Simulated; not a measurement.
# Structure optimisation: carbon, simple cubic

All numbers below come from an electronic-structure code, DFT, LDA (PW92), plane waves (420 eV) with PAW, scalar-relativistic. (PAW data from PBE, frozen cores regenerated.)

k-point mesh 16×16×16, Fermi-Dirac smearing 0.1 eV, no spin polarisation. Cell and atoms relax.

Starting structure:

```yaml
crystal:
  lattice:
    - [1.9260827495, 0.0, 0.0]
    - [0.0, 1.9260827495, 0.0]
    - [0.0, 0.0, 1.9260827495]
  atoms:
    - { symbol: C, position: [0.0, 0.0, 0.0] }
hamiltonian:
  xc: lda
  pseudopotentials:
    kind: paw
    paw:
      C: "pseudopotentials/C.paw"
basis:
  ecutwfc: 420
  fft_grid_basis: typed
kpoints:
  mp_grid: { grid: [16, 16, 16], shift: [0, 0, 0] }
magnetization:
  spin_polarized: false
scf:
  occupations: { method: fermi_dirac, width: 0.1 }
relax:
  max_steps: 60
  f_tol: 0.01
  cell: {}
```

What cell does the relaxation end in?

Pm-3m with a = 1.744 Å; 5.31 Å³ per atom against 7.15 at the start (-25.7 %).

How much energy does the relaxation gain?

435.3 meV per atom.

Path of the relaxation (the plane waves are chosen anew near the end, which can shift the energy a little):

```tsv
step	E − E(final) (meV/atom)	V (Å³/atom)	P (GPa)	max force (eV/Å)
0	435.26	7.145	-57.58	0.000
1	120.46	6.150	-39.84	0.000
2	-4.16	5.253	4.80	0.000
3	-4.74	5.318	-0.29	0.000
4	-4.76	5.315	-0.01	0.000
5	0.08	5.315	-0.54	0.000
6	-0.01	5.307	0.02	0.000
7	0.00	5.307	0.00	0.000
```

Run time: the run behind this took 2.3 s of wall time on 2 threads of Intel Xeon 6975P-C (Granite Rapids). The host was shared, so the time is rough. The program was a development build.
